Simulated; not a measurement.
# Property card for SnO2

Level of theory: DFT PBE+D3(BJ), scalar-relativistic, plane waves, PAW.

Cutoff 420 eV; k points 10×10×6 on the computed 3-atom cell (Γ-centred); Gaussian smearing, width 0.02 eV; no spin polarisation.

The structure is relaxed at this level of theory with its symmetry kept, and needn't be the ground state of this composition.

```cif
data_structure
_symmetry_space_group_name_H-M 'P 1'
_symmetry_Int_Tables_number 1
_cell_length_a 3.2162
_cell_length_b 3.2162
_cell_length_c 4.6004
_cell_angle_alpha 89.985
_cell_angle_beta 89.985
_cell_angle_gamma 60.008
_cell_volume 41.21
loop_
_atom_site_label
_atom_site_type_symbol
_atom_site_fract_x
_atom_site_fract_y
_atom_site_fract_z
_atom_site_occupancy
Sn1 Sn 0.00000 0.00000 0.00000 1
O1 O 0.66672 0.66672 0.78027 1
O2 O 0.33328 0.33328 0.21973 1
```

| Property | Result |
| --- | --- |
| Space group | P-3m1 (No. 164) |
| Volume per atom | 13.74 Å³ |
| Kohn–Sham band gap | 1.88 eV |
| Orbital (Löwdin) character of the top 1 eV of the valence band | O 2p 97 % |
| Orbital (Löwdin) character of the lowest 1 eV of the conduction band | Sn 5s 44 %, O 2p 34 %, O 2s 15 % |
| Bader charge by site (e) | Sn (1 in the cell) 2.36, O (2 in the cell) -1.18 |

The cell was found from a structure generator's guess, not taken from experiment. Kohn–Sham gaps at this level usually fall short of measured ones. Löwdin shares on free-atom orbitals overweight diffuse shells in the empty bands.

Wall times with 3 atoms in the input, where recorded: PBE+D3(BJ) single point, 1.8 min; PBE+D3(BJ) cell relaxation, 2.1 min. They ran on one thread of Intel Xeon at 2.5 GHz (Skylake/Cascade Lake). Launch command: `dft run input.yaml --threads 1 --pin off --max-ram 2560MiB --backend cpu --events-out ev --progress --plain --runs-dir out`. The times give a sense of scale, and aren't a controlled comparison. The hosts were shared, and the program was a development build.
